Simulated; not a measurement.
The calculation used DFT PBE, scalar-relativistic, plane waves, PAW. All cells share a 420 eV cutoff and Γ-centred k meshes spaced at most about 0.3 Å⁻¹ (about 0.25 or finer for metals, 2π included). No spin polarisation.

Each guess is relaxed in cell and atoms at zero pressure, on a coarse mesh first where it starts far from rest and then on a converged one. The steps can't lower the symmetry of the start, but it can rise. Energies are static (0 K, no zero-point motion).

Two unrelaxed guesses for Ga₂GeSe₃:

A.

```
CELL_PARAMETERS angstrom
5.91285 0.00000 0.00000
-2.95643 5.12068 0.00000
0.00000 0.00000 4.89992
ATOMIC_POSITIONS crystal
Ga 0.66667 0.33333 0.31210
Ga 0.33333 0.66667 0.68790
Ge 0.00000 0.00000 0.50000
Se 0.50000 0.00000 0.00000
Se 0.00000 0.50000 0.00000
Se 0.50000 0.50000 0.00000
```

B.

```
CELL_PARAMETERS angstrom
-2.97705 2.97705 4.49864
2.97705 -2.97705 4.49864
2.97705 2.97705 -4.49864
ATOMIC_POSITIONS crystal
Ga 0.97948 0.47948 0.50000
Ga 0.47948 0.97948 0.50000
Ge 0.50380 0.50380 0.00000
Se 0.28547 0.28547 0.00000
Se 0.21478 0.71478 0.50000
Se 0.71478 0.21478 0.50000
```

**Question.** Where do they end, and which end is lower?

**Answer.** B ends lower, by 90 meV/atom. A: P-3m1 at 24.7 Å³/atom → P6/mmm at 24.5 Å³/atom; B: I4mm at 26.6 Å³/atom → I4mm at 26.2 Å³/atom. Counting Se atoms around Ga and Ge (those within 1.25 times the shortest such distance or 1.15 times the sum of covalent radii, 1.27 where that leaves under three; the shortest distance is added where it exceeds 1.18 times the sum of covalent radii), the end of A has Ga 6, Ge 12 from 3.9 Å and the end of B has Ga 2, Ge 1. End of A. Conventional cell: a = 7.056 Å, c = 3.403 Å. Around Ga lie 6 Se at 2.65 Å; Ge has 2 Ge at 3.40 Å (long against covalent radii, as for large ions); Se has 4 Ga at 2.65 Å. End of B. Conventional cell: a = 5.528 Å, c = 10.273 Å. Ga is surrounded by 2 Se at 2.56–2.58 Å and 2 Ge at 2.77 Å; around Ge lie 1 Se at 2.56 Å and 4 Ga at 2.77 Å; around Se on a site of symmetry 4mm lie 1 Ge at 2.56 Å and 4 Se at 2.77 Å; 1 more site not described.

Ends held by symmetry can be saddle points. Neither end is the lowest form computed: that has space group P-4m2 (No. 115) and lies 268 meV/atom below the better end. Even the lowest of the cells shown lies +0.10 eV/atom against the elements. Some types were kept out of the candidates beforehand, so the set may lack a known form.
